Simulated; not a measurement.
All numbers below come from an electronic-structure code, DFT PBE, scalar-relativistic, plane waves, PAW. All cells share a 420 eV cutoff and Γ-centred k meshes spaced at most about 0.3 Å⁻¹ (about 0.25 or finer for metals, 2π included). No spin polarisation.

Temperature and zero-point effects are left out.

Compare these two cells of SrAgI3, each relaxed at this level.

A.

```
CELL_PARAMETERS angstrom
4.47584 -4.33770 0.00000
4.47584 4.33770 0.00000
-4.01012 0.00000 7.61593
ATOMIC_POSITIONS crystal
Sr 0.86895 0.86895 0.24762
Ag 0.64637 0.64637 0.56237
I 0.43487 0.94824 0.38787
I 0.59714 0.59714 0.85127
I 0.94824 0.43487 0.38787
```

B.

```
CELL_PARAMETERS angstrom
5.52590 0.00000 0.00000
0.00000 5.52590 0.00000
0.00000 0.00000 6.70374
ATOMIC_POSITIONS crystal
Sr 0.00000 0.00000 0.50000
Ag 0.00000 0.00000 0.00000
I 0.50000 0.50000 0.50000
I 0.50000 0.00000 0.00000
I 0.00000 0.50000 0.00000
```

Question: Which would you expect to be lower, and how large is the difference?

Answer: A is lower, by 0.40 eV/atom. A has space group Cm (No. 8), 59.1 Å³/atom and a gap of 2.79 eV on its mesh; B has space group P4/mmm (No. 123), 40.9 Å³/atom and no gap. Counting I atoms around Ag and Sr (those within 1.25 times the shortest such distance or 1.15 times the sum of covalent radii, 1.27 where that leaves under three; a plus sign parts nearer from farther groups), A has Sr 5, Ag 3 and B has Sr 4+8, Ag 4. The lower one is the more open, so pressure narrows the difference. In A, Sr has 5 I at 3.13–3.32 Å and 1 Ag at 4.04 Å; Ag has 3 I at 2.72–2.82 Å and 1 Sr at 4.04 Å; around I on a site of symmetry 1 lie 1 Ag at 2.82 Å and 2 Sr at 3.27–3.32 Å; 1 more site not described. In B, Sr is surrounded by 2 Ag at 3.35 Å, 4 I at 3.91 Å and 8 I at 4.34 Å; around Ag lie 4 I at 2.76 Å and 2 Sr at 3.35 Å; I on a site of symmetry 4/mmm is surrounded by 4 Sr at 3.91 Å and 8 I at 4.34 Å; 1 more site not described. Both come from invented guesses.

Spin–orbit coupling, which can matter for I, is left out. Kohn–Sham gaps at this level usually fall short of measured ones. The missing spin–orbit coupling can work the other way here. Cells relaxed within their symmetry can be saddle points.
